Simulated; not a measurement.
These are results of DFT PBE, scalar-relativistic, plane waves, PAW, and for the lanthanide a 4f-in-core norm-conserving potential, not measurements. Settings: cutoff 630 eV, Γ-centred meshes spaced at most about 0.3 Å⁻¹, and about 0.25 Å⁻¹ or finer for metals (2π included), Gaussian smearing. No spin polarisation.

These are static total energies at zero pressure.

Two forms of DyGe₃P were relaxed alike.

A. Space group P4/mmm (No. 123), tetragonal, a = 3.796 Å, c = 7.502 Å. Dy is surrounded by 8 Ge at 3.01 Å; around Ge on a site of symmetry 4mm lie 1 P at 2.39 Å, 1 Ge at 2.72 Å and 4 Dy at 3.01 Å; Ge on a site of symmetry 4/mmm has 4 P at 2.68 Å; P is surrounded by 2 Ge at 2.39 Å and 4 Ge at 2.68 Å.

B. Space group Pm-3m (No. 221), cubic, a = 4.822 Å. Dy is surrounded by 12 Ge at 3.41 Å; Ge has 2 P at 2.41 Å, 4 Dy at 3.41 Å and 8 Ge at 3.41 Å; P has 6 Ge at 2.41 Å.

Problem. Which would you expect to be lower, and how large is the difference?

Solution. A is lower, by 243 meV/atom. A has space group P4/mmm (No. 123), 21.6 Å³/atom and no gap on its mesh; B has the antiperovskite type, space group Pm-3m (No. 221), 22.4 Å³/atom and no gap. The denser one is the lower, and pressure would at first widen the difference. Both come from invented guesses. The lowest form computed isn't among them: it has space group P4mm (No. 99), 22.3 Å³/atom and lies 0.34 eV/atom below the best shown.

Cells relaxed within their symmetry can be saddle points. Some types were kept out of the candidates beforehand, so the set may lack a known form.

The lanthanide is trivalent by construction, without f bands, f moments or other valences.
